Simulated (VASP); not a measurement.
# HfN: relaxed cell and band gap, by functional

HfN, Fm-3m (no. 225), 2 atoms in the cell.

| Functional | Volume (Å³/atom) | Change from the starting volume (fraction) | Gap, path and mesh (eV) | Time (s) |
|---|---|---|---|---|
| TM (libxc) | 11.46 | -0.002 | 0.00 | 225 |
| tau-HCTH (libxc) | 11.36 | -0.010 | 0.00 | 224 |
| mBEEF (libxc) | 11.30 | -0.016 | 0.00 | 299 |
| r2SCAN (libxc) | 11.49 | 0.000 | 0.00 | 239 |

## Input of the first row

INCAR.step1:
```
SYSTEM = HfN
PREC = Accurate ; ENCUT = 600
EDIFF = 1E-5 ; ISMEAR = 0
SIGMA = 0.02 ; LREAL = .FALSE.
LASPH = .TRUE. ; GGA_COMPAT = .FALSE.
ALGO = Normal ; NELM = 150
ISIF = 2 ; LWAVE = .TRUE.
LCHARG = .FALSE. ; GGA = PE
KPAR = 2
```

INCAR.step2:
```
SYSTEM = HfN
PREC = Accurate ; ENCUT = 600
EDIFF = 1E-7 ; ISMEAR = 0
SIGMA = 0.02 ; LREAL = .FALSE.
LASPH = .TRUE. ; GGA_COMPAT = .FALSE.
ALGO = Normal ; NELM = 150
ISIF = 3 ; LWAVE = .FALSE.
LCHARG = .FALSE. ; METAGGA = LIBXC
LIBXC1 = MGGA_X_TM ; LIBXC2 = MGGA_C_TM
LMIXTAU = .TRUE. ; IBRION = 2
EDIFFG = -0.005 ; NSW = 60
ISTART = 1 ; KPAR = 2
```

INCAR.step3, as INCAR.step2 but for:
```
- NSW = 60
- ISTART = 1
+ NSW = 40
```

INCAR.step4, as INCAR.step3 but for:
```
- ISIF = 3
- IBRION = 2
- EDIFFG = -0.005
- NSW = 40
+ ISIF = 2
+ NBANDS = 14
```

KPOINTS:
```
k-points
0
Gamma
  8 8 8
```

KPOINTS_OPT:
```
path GXWKGLUWLK,UX
8
line-mode
reciprocal
 0.0000000000  0.0000000000  0.0000000000  G
 0.5000000000  0.0000000000  0.5000000000  X

 0.5000000000  0.0000000000  0.5000000000  X
 0.5000000000  0.2500000000  0.7500000000  W

 0.5000000000  0.2500000000  0.7500000000  W
 0.3750000000  0.3750000000  0.7500000000  K

 0.3750000000  0.3750000000  0.7500000000  K
 0.0000000000  0.0000000000  0.0000000000  G

 0.0000000000  0.0000000000  0.0000000000  G
 0.5000000000  0.5000000000  0.5000000000  L

 0.5000000000  0.5000000000  0.5000000000  L
 0.6250000000  0.2500000000  0.6250000000  U

 0.6250000000  0.2500000000  0.6250000000  U
 0.5000000000  0.2500000000  0.7500000000  W

 0.5000000000  0.2500000000  0.7500000000  W
 0.5000000000  0.5000000000  0.5000000000  L

 0.5000000000  0.5000000000  0.5000000000  L
 0.3750000000  0.3750000000  0.7500000000  K

 0.6250000000  0.2500000000  0.6250000000  U
 0.5000000000  0.0000000000  0.5000000000  X
```

POSCAR.step1:
```
HfN
1.0
    0.0000000000      2.2560000000      2.2560000000
    2.2560000000      0.0000000000      2.2560000000
    2.2560000000      2.2560000000      0.0000000000
Hf N
1 1
Direct
    0.0000000000      0.0000000000      0.0000000000
    0.5000000000      0.5000000000      0.5000000000
```

Commands (each step's output is kept before the next begins):
```
cat potpaw_PBE.64/Hf_pv/POTCAR potpaw_PBE.64/N/POTCAR > POTCAR
cp INCAR.step1 INCAR
cp POSCAR.step1 POSCAR
mpirun -np 2 vasp_std > vasp.out
cp INCAR.step2 INCAR
mpirun -np 2 vasp_std > vasp.out
cp CONTCAR POSCAR
rm WAVECAR CHG
cp INCAR.step3 INCAR
mpirun -np 2 vasp_std > vasp.out
cp CONTCAR POSCAR
rm WAVECAR CHG
cp INCAR.step4 INCAR
mpirun -np 2 vasp_std > vasp.out
```

Changes of the last row against the first:
```
(steps 2 and 3 and 4)
- LIBXC1 = MGGA_X_TM
- LIBXC2 = MGGA_C_TM
+ LIBXC1 = MGGA_X_R2SCAN
+ LIBXC2 = MGGA_C_R2SCAN
```

VASP 6.6.1 took 225 s on 2 cores (Intel Xeon Platinum 8259CL @ 2.50GHz (Skylake/Cascade Lake)), a shared host.
